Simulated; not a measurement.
These are results of DFT PBE, scalar-relativistic, plane waves, PAW, not measurements. All cells share a 420 eV cutoff and Γ-centred k meshes spaced at most about 0.3 Å⁻¹ (about 0.25 or finer for metals, 2π included). Spin is collinear in cells that carry moments; the others ran without spin or lost their moments.

Energies over the elements count from the elements' standard structures at the same level (N₂ as a molecule), with no fitted energy shifts.

These are static total energies at zero pressure. Only the structures computed here compete, so a lower one can exist.

A search for ScIn3N2 gave 7 distinct relaxed structures. Coordination counts N atoms around In and Sc (those within 1.25 times the shortest such distance or 1.15 times the sum of covalent radii; a plus sign parts nearer from farther groups; the shortest distance is added where it is long for a bond; a slash parts the counts of unlike sites). Cells relaxed within their symmetry can be saddle points.

Question: What is the best candidate for ScIn3N2?

Answer: The one with space group P-3m1 (No. 164), reached from: a cell proposed by chemical analogy. It has a = 3.305 Å, c = 11.317 Å, 17.8 Å³/atom, no gap on the mesh. Sc has 6 N at 2.27 Å, 6 In at 3.27 Å and 6 Sc at 3.31 Å; around In on a site of symmetry 3m lie 3 N at 2.38 Å, 3 Sc at 3.27 Å, 6 In at 3.31 Å and 3 In at 3.56 Å; In on a site of symmetry -3m has 6 In at 3.31 Å and 6 In at 3.56 Å; around N lie 3 Sc at 2.27 Å and 3 In at 2.38 Å. Its energy over the elements is −0.40 eV/atom. Whether it is stable depends on the other phases of the system, which aren't compared here. An observed structure of this formula, if there is one, may be missing.

```cif
data_structure
_symmetry_space_group_name_H-M 'P-3m1'
_symmetry_Int_Tables_number 164
_cell_length_a 3.3055
_cell_length_b 3.3055
_cell_length_c 11.3168
_cell_angle_alpha 90.000
_cell_angle_beta 90.000
_cell_angle_gamma 120.000
_cell_volume 107.08
loop_
_atom_site_label
_atom_site_type_symbol
_atom_site_symmetry_multiplicity
_atom_site_Wyckoff_symbol
_atom_site_fract_x
_atom_site_fract_y
_atom_site_fract_z
_atom_site_occupancy
Sc1 Sc 1 a 0.00000 0.00000 0.00000 1
In1 In 2 d 0.66667 0.33333 0.23446 1
In2 In 1 b 0.00000 0.00000 0.50000 1
N1 N 2 d 0.66667 0.33333 0.89148 1
```

Question: How much higher is the P6/mmm structure with 17.8 Å³/atom and coordination Sc 6 from 3.5 Å, In 4 (reached from: CeGa3Pd2 type (P6/mmm))?

Answer: 0.97 eV/atom. It has no gap on its mesh.

Question: How much higher is the P4/mmm structure with 26.7 Å³/atom and coordination Sc 2+8 from 4.9 Å, In 1/2+8 from 4.9 Å (reached from: random cell)?

Answer: 1.89 eV/atom. It has no gap on its mesh. It has parallel moments up to 2.0 μB.
